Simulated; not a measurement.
# Structure search for MoCl

These are results of DFT PBE, scalar-relativistic, plane waves, PAW, not measurements. Settings: cutoff 420 eV, Γ-centred meshes spaced at most about 0.3 Å⁻¹, and about 0.25 Å⁻¹ or finer for metals (2π included), Gaussian smearing. Cells run with spin keep no moment; the others have no spin polarisation.

Formation energies are uncorrected and refer to the elements' standard structures at the same level (Cl₂ as a molecule).

All energies are static (0 K, no zero-point motion). Only the structures computed here compete, so a lower one can exist. The k mesh leaves some 4 meV/atom of noise in the energy of each metallic cell. Weakly bound directions are ill-defined at this level, which has no dispersion term (C2/m, R-3m at 19.6 Å³/atom, R-3m at 19.7 Å³/atom, P4/nmm), and this can change margins and order among such cells.

Invented guesses were relaxed alike, and ends that match in structure were merged. ΔE counts from the first row. Coordination counts Cl atoms around Mo (those within 1.25 times the shortest such distance or 1.15 times the sum of covalent radii). The ends were matched against large subsets of the Crystallography Open Database and the Materials Project, so a missing match doesn't prove that a structure is unreported.

```tsv
#	reached from	type and space group	atoms	Å³/atom	coordination	ΔE (meV/atom)	gap on mesh (eV)	in databases
1	a relaxed cell, shaken at random and relaxed again	C2/m (No. 12)	4	20.8	Mo 3	0	0.00	no match
2	a cell proposed by chemical analogy	R-3m (No. 166)	4	19.6	Mo 3	246	0.00	no match
3	a cell proposed by chemical analogy	R-3m (No. 166)	4	19.7	Mo 3	246	0.00	no match
4	a cell proposed by chemical analogy	P4/nmm (No. 129)	4	19.9	Mo 4	294	0.00	no match
```

The lowest: Space group C2/m (No. 12), monoclinic, a = 5.483 Å, b = 3.166 Å, c = 9.602 Å, β = 91.1°. Around Mo lie 3 Cl at 2.54 Å and 3 Mo at 2.62 Å; Cl is surrounded by 3 Mo at 2.54 Å. Its energy over the elements is −0.43 eV/atom. Whether it is stable depends on the other phases of the system, which aren't compared here. An observed structure of this formula, if there is one, may be missing.

```cif
data_structure
_symmetry_space_group_name_H-M 'C2/m'
_symmetry_Int_Tables_number 12
_cell_length_a 5.4831
_cell_length_b 3.1660
_cell_length_c 9.6023
_cell_angle_alpha 90.000
_cell_angle_beta 91.065
_cell_angle_gamma 90.000
_cell_volume 166.66
loop_
_atom_site_label
_atom_site_type_symbol
_atom_site_symmetry_multiplicity
_atom_site_Wyckoff_symbol
_atom_site_fract_x
_atom_site_fract_y
_atom_site_fract_z
_atom_site_occupancy
Mo1 Mo 4 i 0.33645 0.00000 0.59755 1
Cl1 Cl 4 i 0.67575 0.00000 0.78098 1
```

The second: Space group R-3m (No. 166), trigonal, a = 2.998 Å, c = 30.225 Å. Mo has 3 Cl at 2.46 Å and 9 Mo at 2.96–3.00 Å; Cl is surrounded by 3 Mo at 2.46 Å and 6 Cl at 3.00 Å. Counting Cl atoms around Mo, the first and the second both have Mo 3. Cells relaxed within their symmetry can be saddle points. Some candidate types were left out of the draw beforehand, so a known form may be missing.
